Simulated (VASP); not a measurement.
# P₄, self-consistent run: which settings are enough?

P₄, molecule in box, 4 atoms in the cell. PBEsol; PAW potentials P (PBE set). VASP 6.6.1. The cell is changed on purpose: last atom moved by 0.04 Å along z.

Wanted: energy within 2 meV/atom; forces within 0.01 eV/Å.

POSCAR:
```
P
1.0
   12.0000000000      0.0000000000      0.0000000000
    0.0000000000     12.0000000000      0.0000000000
    0.0000000000      0.0000000000     11.0000000000
P
4
Direct
    0.4169291700      0.4938250000      0.5880545500
    0.5852375000      0.5113083300      0.5149909100
    0.4619125000      0.4111833300      0.4181272700
    0.4452375000      0.5923166700      0.4276363600
```

The series start from Plane-wave cutoff (eV): 330; Bands in all (NBANDS): 22; Projection operators (LREAL): Auto, ROPT -0.00025; Electronic algorithm: ALGO=Normal; Density mixing: defaults. Each series keeps the choices made before it, and each single choice may use up half of a tolerance.

## Plane-wave cutoff (eV)

| Plane-wave cutoff (eV) | Energy less reference (meV/atom) | Forces, largest deviation (eV/Å) | SCF iterations |
|---|---|---|---|
| 260 | 14.6 | 0.073 | 25 |
| 290 | 6.0 | 0.042 | 25 |
| 330 | 2.2 | 0.017 | 25 |
| 380 | 0.4 | 0.007 | 26 |
| 460 | 0.1 | 0.004 | 26 |
| 580 (reference) | 0.0 | 0.000 | 26 |

Chosen: 460, the loosest value from which every tighter one stays within half of the tolerance.

## Bands in all (NBANDS)

| Bands in all (NBANDS) | Energy less reference (meV/atom) | Forces, largest deviation (eV/Å) | SCF iterations |
|---|---|---|---|
| 11 | 0.0 | 0.000 | 26 |
| 12 | 0.0 | 0.000 | 26 |
| 14 | 0.0 | 0.000 | 26 |
| 16 | 0.0 | 0.000 | 25 |
| 22 | 0.0 | 0.000 | 26 |
| 34 (reference) | 0.0 | 0.000 | 25 |

Chosen: 11.

## Projection operators (LREAL)

| Projection operators (LREAL) | Energy less reference (meV/atom) | Forces, largest deviation (eV/Å) | SCF iterations | Time (s) |
|---|---|---|---|---|
| Auto, ROPT -0.005 | -0.2 | 0.113 | 26 | 91 |
| Auto, ROPT -0.002 | 0.5 | 0.035 | 26 | 98 |
| Auto, ROPT -0.001 | 0.5 | 0.035 | 26 | 91 |
| Auto, ROPT -0.0005 | -0.7 | 0.014 | 26 | 86 |
| Auto, ROPT -0.00025 | -0.6 | 0.006 | 26 | 90 |
| Auto, ROPT -0.0001 | -0.4 | 0.001 | 26 | 80 |
| False (reference) | 0.0 | 0.000 | 26 | 76 |

Chosen: Auto, ROPT -0.0001.

The looser choice saves no time here (80 s against 76 s for False).

## Electronic algorithm

| Electronic algorithm | Energy less reference (meV/atom) | Forces, largest deviation (eV/Å) | SCF iterations |
|---|---|---|---|
| ALGO=Normal | 0.0 | 0.000 | 26 |
| ALGO=Fast | 0.0 | 0.000 | 28 |
| ALGO=VeryFast | no result | no result | 120 |
| ALGO=All ISEARCH=1 | 0.0 | 0.000 | 20 |
| ALGO=All ISEARCH=0 | 0.0 | 0.000 | 20 |
| ALGO=Damped TIME=0.4 | 0.0 | 0.000 | 29 |

Chosen: ALGO=Normal.

A joint check of all choices isn't shown.

## The input

INCAR:
```
  GGA = PS
  ISMEAR = 0
  SIGMA = 0.03
  LWAVE = F
  LCHARG = F
  ISIF = 0
  PREC = Accurate
  LASPH = T
  LREAL = Auto
  ALGO = Normal
  EDIFF = 1E-6
  NELM = 120
  GGA_COMPAT = F
  ENCUT = 460
  EFERMI = MIDGAP
  NELMDL = -8
  NBANDS = 11
  ROPT = -0.0001
```

KPOINTS:
```
k-points
0
Gamma
  1 1 1
```

Commands:
```
cat potpaw_PBE.64/P/POTCAR > POTCAR
mpirun -np 1 vasp_gam > vasp.out
```

The chosen input took VASP 6.6.1 80 s on 1 core (Intel Xeon Platinum 8488C (Sapphire Rapids)), a shared host.

## An input that fails: mixing far too strong

VASP's message: ERROR FEXCP: supplied Exchange-correletion table is too small, maximal index : 4896.

Changes against the starting input:
```
- NELM = 120
+ NELM = 83
+ IMIX = 1
+ AMIX = 2.5
+ BMIX = 0.0001
```
